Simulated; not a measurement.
Cu Kα1 powder pattern (kinematic, no thermal factors).
| 2θ (°) | relative intensity |
| --- | --- |
| 17.82 | 2 |
| 18.93 | 7 |
| 21.58 | 24 |
| 30.01 | 100 |
| 31.39 | 85 |
| 35.11 | 3 |
| 36.08 | 3 |
| 36.32 | 13 |
| 36.91 | 2 |
| 38.41 | 4 |
| 43.98 | 45 |
| 47.80 | 1 |
| 48.56 | 35 |
| 49.22 | 2 |
| 50.42 | 3 |
| 52.39 | 14 |
| 55.02 | 42 |
| 55.88 | 32 |
| 58.31 | 1 |
| 62.36 | 6 |
| 65.03 | 2 |
| 65.26 | 11 |
| 65.51 | 11 |
| 68.34 | 4 |
| 68.49 | 1 |
| 69.85 | 2 |
| 71.49 | 9 |
| 73.71 | 14 |
| 74.21 | 6 |
| 77.13 | 8 |
| 78.57 | 1 |
| 82.29 | 4 |
| 82.78 | 10 |
| 85.04 | 3 |
| 88.58 | 7 |

The pattern is computed from a structure relaxed with DFT PBE, scalar-relativistic, plane waves, PAW. No spin polarisation. Its elements are O, Sc, Y.

Task: Give the structure.

Result: Y3ScO6.
Space group R3:H (No. 146). a = 5.695 Å, b = 5.695 Å, c = 14.925 Å, α = 90.00°, β = 90.00°, γ = 120.00°
```
atom  site  symmetry       x       y       z
   Y    3a        3. 0.0000  0.0000  0.1413
   Y    3a        3. 0.3333  0.6667  0.0254
   Y    3a        3. 0.6667  0.3333  0.1945
  Sc    3a        3. 0.3333  0.6667  0.3130
   O    9b         1  0.0255  0.7106  0.2504
   O    9b         1  0.9492  0.3258  0.0804
```

A pattern alone doesn't exclude other cells with like lines; this is the one computed.

The structure comes from a generated guess; another structure or a mixture of phases may lie lower.

Wall-clock times with 10 atoms in the input, where recorded: PBE cell relaxation, 44 s; PBE single point, 90 s. They ran on 4 threads of Intel Xeon at 2.7 GHz. Launch command: `dft run input.yaml --threads 4 --pin off --max-ram 8192MiB --backend cpu --events-out ev --progress --plain --runs-dir out`. This isn't a like-for-like benchmark. The hosts were shared, and the program was a development build.
